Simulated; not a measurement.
## Cu2O with an O vacancy: Gradients around a point defect

Defect: an O vacancy, neutral cell, 23 atoms; a supercell of Cu2O (cuprite type, Pn-3m) built from an entry of the Crystallography Open Database (COD), with the ions relaxed around the defect (PBE).

```
Cu O
1.0
    -4.26000    4.26000    4.26000
     4.26000   -4.26000    4.26000
     4.26000    4.26000   -4.26000
Cu O
16 7
Direct
  0.20681 0.20681 0.20563
  0.75418 0.75418 0.25866
  0.75420 0.25925 0.75360
  0.25925 0.75420 0.75360
  0.74207 0.49578 0.49517
  0.24688 0.00050 0.50493
  0.24667 0.50527 0.00005
  0.79507 0.00092 0.00004
  0.49574 0.49574 0.74165
  0.00072 0.00072 0.79414
  0.00061 0.50538 0.24618
  0.50538 0.00061 0.24618
  0.49578 0.74207 0.49517
  0.00050 0.24688 0.50493
  0.00092 0.79507 0.00004
  0.50527 0.24667 0.00005
  0.50042 0.50042 0.00012
  0.50054 0.00057 0.49990
  0.00057 0.50054 0.49990
  0.47397 0.47397 0.47352
  0.00059 0.00059 0.52674
  0.00044 0.52754 0.99991
  0.52754 0.00044 0.99991
```

Atom numbers follow the list; atoms alike are taken as one site, whose name carries the number of the first.

The vacancy sits at fractional position (0.0000, 0.0000, 0.0000).

Computed with an electronic-structure code: DFT, r2SCAN, plane waves and PAW, scalar-relativistic, collinear spin, 500 eV cutoff, Γ-centred 3×3×3 k-points, Fermi–Dirac smearing 0.01 eV. Start moments as typed (μB): 0.5 0 0 0 0 0 0 0.5 0 0.5 0 0 0 0 0.5 0 0 0 0 0 0 0 0 by atom.

Conventions: |V_zz| ≥ |V_yy| ≥ |V_xx|, η = (V_xx − V_yy)/V_zz, C_Q = eQV_zz/h.

Moments used: Q(63Cu) = -220.0 mb; Q(17O) = -25.58 mb.

The last gradient column comes from a run on the pure host: its own cell of 6 atoms at the same lattice, r2SCAN, 8×8×8 k-points, ions relaxed with PBE. Small differences can come from the two k-meshes.

Q: What gradients do the nuclei at and around the defect feel?

A: The start moments die out, and the cell ends without spin.

```json
{"site": "Cu8", "atoms alike": "2", "distance (Å)": "1.51", "to the next image (Å)": "5.86", "V_zz (10²¹ V/m²)": "-6.76", "η": "0.00", "C_Q (MHz)": "36.0", "V_zz (η) in the pure host": "-7.84 (0.00)"}
{"site": "Cu10", "atoms alike": "1", "distance (Å)": "1.52", "to the next image (Å)": "5.86", "V_zz (10²¹ V/m²)": "-6.77", "η": "0.00", "C_Q (MHz)": "36.0", "V_zz (η) in the pure host": "-7.84 (0.00)"}
{"site": "Cu1", "atoms alike": "1", "distance (Å)": "1.52", "to the next image (Å)": "5.86", "V_zz (10²¹ V/m²)": "-6.76", "η": "0.00", "C_Q (MHz)": "35.9", "V_zz (η) in the pure host": "-7.84 (0.00)"}
{"site": "O22", "atoms alike": "2", "distance (Å)": "3.49", "to the next image (Å)": "3.89", "V_zz (10²¹ V/m²)": "0.51", "η": "0.04", "C_Q (MHz)": "-0.313", "V_zz (η) in the pure host": "0.00"}
{"site": "O21", "atoms alike": "1", "distance (Å)": "3.49", "to the next image (Å)": "3.88", "V_zz (10²¹ V/m²)": "0.47", "η": "0.02", "C_Q (MHz)": "-0.291", "V_zz (η) in the pure host": "0.00"}
{"site": "O20", "atoms alike": "1", "distance (Å)": "3.50", "to the next image (Å)": "3.88", "V_zz (10²¹ V/m²)": "0.48", "η": "0.02", "C_Q (MHz)": "-0.294", "V_zz (η) in the pure host": "0.00"}
{"site": "Cu2", "atoms alike": "8", "distance (Å)": "3.55", "to the next image (Å)": "4.59", "V_zz (10²¹ V/m²)": "-6.57", "η": "0.10", "C_Q (MHz)": "35.0", "V_zz (η) in the pure host": "-7.84 (0.00)"}
{"site": "Cu6", "atoms alike": "2", "distance (Å)": "3.56", "to the next image (Å)": "4.59", "V_zz (10²¹ V/m²)": "-6.58", "η": "0.10", "C_Q (MHz)": "35.0", "V_zz (η) in the pure host": "-7.84 (0.00)"}
{"site": "Cu7", "atoms alike": "2", "distance (Å)": "3.56", "to the next image (Å)": "4.59", "V_zz (10²¹ V/m²)": "-6.56", "η": "0.10", "C_Q (MHz)": "34.9", "V_zz (η) in the pure host": "-7.84 (0.00)"}
{"site": "O18", "atoms alike": "2", "distance (Å)": "4.26", "to the next image (Å)": "4.26", "V_zz (10²¹ V/m²)": "0.21", "η": "0.03", "C_Q (MHz)": "-0.128", "V_zz (η) in the pure host": "0.00"}
```

The nearest sites are listed, then the nearest (where missing) and the farthest of each element: 10 of 11 sites, with |V_zz| up to 0.22 on the others.

Against the pure host, among the host's own atoms, the gradient tensor moves most on Cu7 at 3.56 Å, by 1.45 along its most changed direction (V_zz from -7.84 to -6.56); on O18, the farthest listed (4.26 Å), it moves by 0.21.

The defect repeats with the cell of 23 atoms, so it feels its images. O22, O21, O20 and O18 lie about as near to a second image as to the first, so V_zz and η there (zeros too) aren't those beside a lone defect. The program didn't check the stability of this electronic state in full, so a lower one may lie near. Semilocal functionals underestimate gradients at Cu(I) with two or three neighbours, in Cu₂O by a fifth to nearly a half. The cell keeps the host's lattice, and with the defect in it the r2SCAN pressure is -8 GPa.

Timing: of two timed runs behind this (inputs of 6 to 23 atoms), the shorter needed 48 s of wall time and the longer 3.3 min, on 1 to 4 threads of Arm Neoverse N1 or Arm Neoverse V1. Launch command of the longer: `dft run input.yaml --threads 4 --pin off --max-ram 8192MiB --backend cpu --events-out ev --progress --plain --runs-dir out`. The machines were shared, so the times are rough. The program was a development build.
